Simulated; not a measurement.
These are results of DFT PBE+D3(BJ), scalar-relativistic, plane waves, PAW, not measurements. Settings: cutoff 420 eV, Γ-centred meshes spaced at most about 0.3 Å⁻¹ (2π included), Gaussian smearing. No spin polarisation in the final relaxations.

Temperature and zero-point effects are left out. All come from trial cells, and lower structures may exist.

Question: Which of these relaxed structures of GeCl2 is the lowest in energy?
A.

```
CELL_PARAMETERS angstrom
2.33038 1.34544 4.48013
-2.33038 1.34544 4.48013
0.00000 -2.69089 4.48013
ATOMIC_POSITIONS crystal
Ge 0.34961 0.34961 0.34961
Cl 0.02175 0.02175 0.02175
Cl 0.51836 0.51836 0.51836
```

B.

```
CELL_PARAMETERS angstrom
6.15355 -1.95189 0.00000
6.15355 1.95189 0.00000
-1.61968 0.00000 7.05484
ATOMIC_POSITIONS crystal
Ge 0.46032 0.02215 0.23221
Ge 0.97785 0.53968 0.76779
Cl 0.80889 0.44433 0.32954
Cl 0.31701 0.93575 0.91719
Cl 0.06425 0.68299 0.08281
Cl 0.55567 0.19111 0.67046
```

Answer: B. It has space group C2 (No. 5); the next, A, with space group R3m (No. 160), lies 81 meV/atom higher. Counting Cl atoms around Ge (those within 1.25 times the shortest such distance or 1.15 times the sum of covalent radii; a plus sign parts nearer from farther groups), the lowest has Ge 5 and the next has Ge 1+3.

Cells relaxed within their symmetry can be saddle points. The C2 cell of GeCl2 came from shaking the R3m one. Some candidate types were left out of the draw beforehand, so a known form may be missing.

Cost: of two of the runs behind this (PBE+D3(BJ) cell relaxation; inputs of 3 to 6 atoms), the shorter took 10 s of wall time and the longer 4.1 min, on one thread of Arm Neoverse V2. Launch command: `dft run input.yaml --threads 1 --pin off --max-ram 3072MiB --backend cpu --events-out ev --progress --plain --runs-dir out`. The hosts were shared with other jobs. The program was a development build.
